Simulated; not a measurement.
**A plane-wave run on SrTe**

input.yaml

```yaml
crystal:
  lattice:
    - [0.0, 3.170779, 3.170779]
    - [3.170779, 0.0, 3.170779]
    - [3.170779, 3.170779, 0.0]
  atoms:
    - { symbol: Sr, position: [0.0, 0.0, 0.0] }
    - { symbol: Te, position: [0.5, 0.5, 0.5] }
  symmetry: { tolerance: 0.0003 }
kpoints:
  mp_grid: { grid: [7, 7, 7], shift: [0, 0, 0] }
  band_path:
    path:
      - [0.375, 0.375, 0.75]
      - [0.0, 0.0, 0.0]
      - [0.5, 0.5, 0.5]
      - [0.5, 0.25, 0.75]
      - [0.5, 0.0, 0.5]
    npoints: 13
magnetization:
  spin_polarized: false
scf:
  occupations: { method: fermi_dirac, width: 0.0106 }
  lower_state_search: "off"
  max_iter: 200
hamiltonian:
  pseudopotentials: { kind: paw }
  xc: pbe
basis:
  ecutwfc: 420
  fft_grid_basis: typed
output:
  forces: true
  stress: true
  eigenvalues: true
  bader: true
  populations: true
  elf: true
  write_potential: true
  volumetric_format: npy
  dos:
    e_range: [-12, 8]
    de: 0.05
    projected: { site_lists: { Sr: [Sr], Te: [Te] } }
checkpoint:
  read: saved_state
```

The saved state is an earlier solution for the same cell, perhaps on another mesh. 

Output (shortened):

```
Pseudopotentials: kind: paw
Pseudopotential: Sr, paw, valence charge 10, recommended cutoff 420 eV (normal), Sr.paw
Pseudopotential: Te, paw, valence charge 16, recommended cutoff 420 eV (normal), Te.paw
Functional definition: PBE
  exchange = pbe_x(kappa = kappa, mu = beta*pi^2/3)
  correlation = pbe_c(beta = beta)
Crystal: 2 atoms, lattice volume = 63.757 Å³
Basis set: ecut = 420 eV, 1243 PW (Γ), exchange–correlation on 60×60×60 points (8 copies of the dense FFT grid, shifted against one another)
Bands: 17, of which v1, the nominal top of the filled ones, is band 13 counted from 1 (12 counted from 0)
Symmetry: 48 space group operations
Space group: Fm-3m (ITA 225), of the structure as read, at distance tolerance 1.2e-3 Å
k-points: 20 of 343
Initial density: read from a saved state, or passed on in memory by an earlier SCF of this step, an earlier step, the calling program or the single point that the run made first
Functional: x = pbe(κ = 0.804, μ = 0.2195), c = pbe(β = 0.0667)
SCF iter   1: F=—  Δρ=3.51e-4  dr2=1.65e-4
SCF iter   2: F=—  Δρ=1.43e-4  dr2=1.22e-5
SCF iter   3: F=—  Δρ=7.38e-5  dr2=2.75e-6
SCF iter   4: F=-10527.4178 eV  Δρ=9.01e-6  dr2=5.86e-8
Free energy (F): -10527.4178 eV
Harris-Foulkes:  -10527.4178 eV  (|F-HF|=7.06e-8)
Internal energy: -10527.4178 eV  (E = F + TS)
E sigma→0 (E₀):  -10527.4178 eV
Fermi energy:    9.1397 eV
--- Per-component energies (eV) ---
  E_band       = -329.2233
  E_kinetic    = 430.6863
  E_local      = -1926.4796  (includes V_loc(G=0)·N_el)
  E_nonlocal   = -107.4129
  E_hartree    = 982.7715
  E_xc         = -300.2413
  E_vxc        = -269.7564  (∫ρ·V_xc dr)
  E_paw        = -7357.7183  (= ΣΔE_a)
  E_vpaw       = -421.7947  (= ΣTr[D̂ρ^β])
  E_aug_tail   = -0.0002  (compensation charges beyond the density's cutoff)
  E_ewald      = -2249.0233
  E_smearing   =  0.0000  (= −TS)
--- Stress (GPa, compression-positive) ---
        8.0719       0.0000       0.0000
        0.0000       8.0719       0.0000
        0.0000       0.0000       8.0719
  P = ⅓ Tr σ = 8.0719 GPa (80.719 kbar)
--- Löwdin populations: 2 sites ---
  site symbol       q [e]
     0     Sr      8.4626
     1     Te     17.2643
  spilling = 0.0105 (of n_electrons = 26.0000)
--- Bader charges: 2 sites ---
  site symbol  charge [e]  shift [e]
     0     Sr      1.3633     0.0000
     1     Te     -1.3633     0.0000
```

Origin: a known structure type with other elements, at an estimated volume, so it need not be a known compound.

The run behind this (2 atoms in its input) needed 9.8 s (wall time) on one thread (processor not recorded). The program was a development build.
